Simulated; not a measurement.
# CoCl2 (R-3m): equation of state

The task here is to estimate one member of a computed series from the others.

Program: an electronic-structure code. Level of theory: DFT PBE, scalar-relativistic, plane waves, PAW. These are calculated values, not measurements.

The runs add the D3(BJ) dispersion term to the functional named.

## The system as given

Symmetry: R-3m, No. 166, trigonal system. Conventional cell: a = 3.497 Å, b = 3.497 Å, c = 17.230 Å, α = 90.00°, β = 90.00°, γ = 120.00°. Co (site symmetry -3m) is surrounded by 6 Cl at 2.42 Å. Cl (site symmetry 3m) has 3 Co at 2.42 Å as nearest neighbours.

Structure file:

```
Co Cl
1.0
     1.74852   -1.00951   11.48666
     0.00000    2.01902   11.48666
    -1.74852   -1.00951   11.48666
Co Cl
2 4
Direct
  0.50000 0.50000 0.50000
  0.00000 0.00000 0.00000
  0.37205 0.37205 0.37205
  0.12795 0.12795 0.12795
  0.87205 0.87205 0.87205
  0.62795 0.62795 0.62795
```

This cell comes from an earlier session at PBE: 20.276 Å³/atom at -0.01 GPa, on a 12×12×12 mesh. The large moments point both ways and cancel.

Volume factors to run: 0.980, 1.020, 0.960, 1.040.

Set-up of the first run:

input.yaml

```yaml
crystal:
  lattice:
    - [1.7367886863, -1.0027354122, 11.4095701783]
    - [0.0, 2.0054708345, 11.4095701774]
    - [-1.7367886863, -1.0027354122, 11.4095701783]
  atoms:
    - { symbol: Co, position: [0.5, 0.5, -0.5], spin: 2.74 }
    - { symbol: Cl, position: [0.3720535824, 0.3720535824, 0.3720535824] }
    - { symbol: Cl, position: [0.127946417, 0.127946417, 0.127946417] }
    - { symbol: Co, position: [1.0, 1.0, 0.0], spin: -2.74 }
    - { symbol: Cl, position: [0.872053583, 0.872053583, 0.872053583] }
    - { symbol: Cl, position: [0.6279464176, 0.6279464176, 0.6279464176] }
basis:
  ecutwfc: 420
  ecutrho_ratio: 4
kpoints:
  mp_grid: { grid: [12, 12, 12] }
hamiltonian:
  xc: pbe
  dispersion: d3bj
scf:
  occupations: { method: gaussian, width: 0.05 }
output:
  forces: true
  stress: true
  eigenvalues: true
  populations: true
magnetization:
  spin_polarized: true
relax:
  f_tol: 0.01
  max_steps: 40
  cell: { stress_tol: 0.1, fix: [volume] }
```

Command:

```
dft run input.yaml --threads 2 --pin off --max-ram 5120MiB --backend cpu --events-out ev --progress --plain --runs-dir out
```

Among the steps run: Scaling the volume by 0.980; Scaling the volume by 1.020; At 0.960 of the relaxed volume; Volume × 1.040.

One table of the session follows, with a row left open; its other results are not shown here.

It belongs to the step «Energy and pressure against volume». 

| volume (Å³/atom) | energy (meV/atom) | pressure (GPa) | gap (eV) | moment of atom 1 (μB) |
| --- | --- | --- | --- | --- |
| 19.465 | 2.42 | 1.00 | 0.30 | 2.48 |
| 19.870 | 0.55 | 0.47 | 0.31 | 2.49 |
| 20.276 | 0.00 | -0.01 | 0.33 | 2.49 |
| 20.681 | ? | ? | ? | ? |
| 21.087 | 1.81 | -0.66 | 0.35 | 2.50 |

**Question.** Estimate the row for volume (Å³/atom) = 20.681.

Worked estimate for «energy (meV/atom)». A straight line through the neighbours (20.276, 0.00) and (21.087, 1.81) gives 0.00 + (1.81 − 0.00) × (20.681 − 20.276) / (21.087 − 20.276) = 0.90; a parabola fitted to 3 rows on both sides gives 0.42.

**Answer.** energy (meV/atom): 0.51; pressure (GPa): -0.38; gap (eV): 0.34; moment of atom 1 (μB): 2.50. In «energy (meV/atom)» the line misses by +0.39 and the parabola by -0.09.

To keep in mind: Warnings in the runs' records: dispersion switch in reach, anti translation declined.

Time and hardware: 5 of the runs behind this (inputs of 6 atoms) needed 75 to 84 s of wall time each (median 82 s), on 2 threads of AMD EPYC 9R45 (Zen 5). The hosts were shared, and the program was a development build.
